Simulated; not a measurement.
An input:

```yaml
crystal:
  lattice:
    - [3.8996242893, 0.0, 0.0]
    - [-1.9498121446, 3.3771736998, 0.0]
    - [0.0, 0.0, 12.7302766638]
  atoms:
    - { symbol: Yb, position: [1.0, 1.0, 1.0] }
    - { symbol: Yb, position: [0.0, 1.0, 0.5] }
    - { symbol: Yb, position: [0.3333333333, 0.6666666667, 0.25] }
    - { symbol: Yb, position: [0.6666666667, 0.3333333333, 0.75] }
hamiltonian:
  xc: blyp
  pseudopotentials:
    kind: paw
    paw:
      Yb: "pseudopotentials/Yb.paw"
basis:
  ecutwfc: 420
  fft_grid_basis: typed
kpoints:
  mp_grid: { grid: [11, 11, 3], shift: [0, 0, 0] }
magnetization:
  spin_polarized: false
scf:
  occupations: { method: fermi_dirac, width: 0.1 }
  lower_state_search: "off"
output:
  stress: true
```

Output

```
Engine: dft, x86_64-unknown-linux-gnu
Pseudopotentials: kind: paw
Pseudopotential: Yb, paw, valence charge 24, recommended cutoff 420 eV (normal) 
Functional definition: BLYP
  parameter beta = 0.0042
  parameter a = 0.04918
  parameter b = 0.132
  parameter c = 0.2533
  parameter d = 0.349
  exchange = b88_x(beta = beta)
  correlation = lyp_c(a = a, b = b, c = c, d = d)
Crystal: 4 atoms, lattice volume = 167.654 Å³
Basis set: ecut = 420 eV, 3319 PW (Γ), exchange–correlation on 54×54×180 points (8 copies of the dense FFT grid, shifted against one another)
Bands: 58, of which v1, the nominal top of the filled ones, is band 48 counted from 1 (47 counted from 0)
Symmetry: 24 space group operations
Space group: P63/mmc (ITA 194), of the structure as read, at distance tolerance 5.5e-5 Å
k-points: 32 of 363
Non-local potential: Yb, projectors of the file, l = 0: 3, l = 1: 2, l = 2: 2, l = 3: 3
PAW form: soft (Blöchl's): semilocal exchange-correlation on the pseudo side does not see the compensation charge
PAW frozen core: Yb, regenerated for the run's functional, and the local potential with it (the file was generated under x = pbe(κ = 0.804, μ = 0.2195149727645171), c = pbe(β = 0.06672455060314922))
PAW one-centre angular grid: Yb, 590 points (default); XC on 64 Gauss nodes
Initial density: superposition of atomic densities (neutral atoms: chi_scale 0, normalization atom), corrected by the library's trained network
Initial wavefunctions: pseudopotential atomic-orbital guess
Functional: x = b88, c = lyp
SCF iter   1: F=—  HF=-55273.343582 eV  |F-HF|=—  |Δ(HF+E_count)|=         —  Δρ=3.85e-3  dr2=2.15e-2  ethr=1.77e-3  ⟨swp⟩=7.1  Hψ=7486  notcnv=0
SCF iter   2: F=—  HF=-55273.325189 eV  |F-HF|=—  |Δ(HF+E_count)|=   1.84e-2  Δρ=2.49e-3  dr2=1.42e-2  ethr=2.24e-5  ⟨swp⟩=2.2  Hψ=3405  notcnv=0
SCF iter   3: F=—  HF=-55273.322108 eV  |F-HF|=—  |Δ(HF+E_count)|=   3.08e-3  Δρ=1.68e-3  dr2=8.00e-3  ethr=1.48e-5  ⟨swp⟩=2.7  Hψ=3347  notcnv=0
SCF iter   4: F=—  HF=-55273.322958 eV  |F-HF|=—  |Δ(HF+E_count)|=   8.51e-4  Δρ=6.44e-4  dr2=1.10e-3  ethr=8.34e-6  ⟨swp⟩=2.0  Hψ=1981  notcnv=0
SCF iter   5: F=—  HF=-55273.323034 eV  |F-HF|=—  |Δ(HF+E_count)|=   7.58e-5  Δρ=3.09e-4  dr2=1.55e-4  ethr=1.15e-6  ⟨swp⟩=2.2  Hψ=3077  notcnv=0
SCF iter   6: F=—  HF=-55273.323000 eV  |F-HF|=—  |Δ(HF+E_count)|=   3.37e-5  Δρ=7.47e-5  dr2=1.43e-5  ethr=1.61e-7  ⟨swp⟩=2.0  Hψ=3286  notcnv=0
SCF iter   7: F=—  HF=-55273.323003 eV  |F-HF|=—  |Δ(HF+E_count)|=   3.18e-6  Δρ=4.23e-5  dr2=3.98e-6  ethr=1.49e-8  ⟨swp⟩=2.0  Hψ=3168  notcnv=0
SCF iter   8: F=—  HF=-55273.323008 eV  |F-HF|=—  |Δ(HF+E_count)|=   4.88e-6  Δρ=2.12e-5  dr2=9.67e-7  ethr=4.15e-9  ⟨swp⟩=2.0  Hψ=3079  notcnv=0
SCF iter   9: F=-55273.323009 eV  HF=-55273.323009 eV  |F-HF|=5.75e-8  |Δ(HF+E_count)|=   2.80e-7  Δρ=6.76e-6  dr2=8.90e-8  ethr=1.04e-10  ⟨swp⟩=4.8  Hψ=10616  notcnv=0
SCF 1 converged in 9 iterations: F = -55273.323009 eV  dr2 = 8.90e-8
SCF converged after 9 iterations
Free energy (F): -55273.323009 eV
Harris-Foulkes:  -55273.323009 eV  (|F-HF|=5.75e-8)
Internal energy: -55272.991408 eV  (E = F + TS)
E sigma→0 (E₀):  -55273.157208 eV
Entropy (-TS):   -0.331600 eV (-82.900 meV/atom)
Fermi energy:    9.379262 eV
--- Per-component energies (eV) ---
  E_band       = -142.531986
  E_kinetic    = 1402.909563
  E_local      = -26408.896262  (includes V_loc(G=0)·N_el)
  E_nonlocal   = 2199.725424
  E_hartree    = 11490.798269
  E_xc         = -636.068779
  E_vxc        = -790.558928  (∫ρ·V_xc dr)
  E_paw        = -29528.783617  (= ΣΔE_a)
  E_vpaw       = 472.725536  (= ΣTr[D̂ρ^β])
  E_aug_tail   = 0.000011  (compensation charges beyond the density's cutoff)
  E_ewald      = -13792.740967
  E_core_change = 0.064950  (= ΣΔE_core)
  E_smearing   = -0.331600  (= −TS)
  E_closure    = 0.000000  (closes the sum)
  Σ components = -55273.323009   (vs F -55273.323009, Δ=0.00e0)
--- Stress (GPa, compression-positive) ---
       -1.521887      -0.000000       0.000000
       -0.000000      -1.521887       0.000000
        0.000000       0.000000      -1.463159
  P = ⅓ Tr σ = -1.5023 GPa (-15.023 kbar)
```

Launched by

```sh
dft run input.yaml --threads 2 --pin off --max-ram 5120MiB --backend cpu --events-out ev --progress --plain --runs-dir out
```

On 2 threads of Intel(R) Xeon(R) Platinum 8375C CPU @ 2.90GHz (Ice Lake) (shared host) this took about 11 s of wall time and 21 s of CPU time.
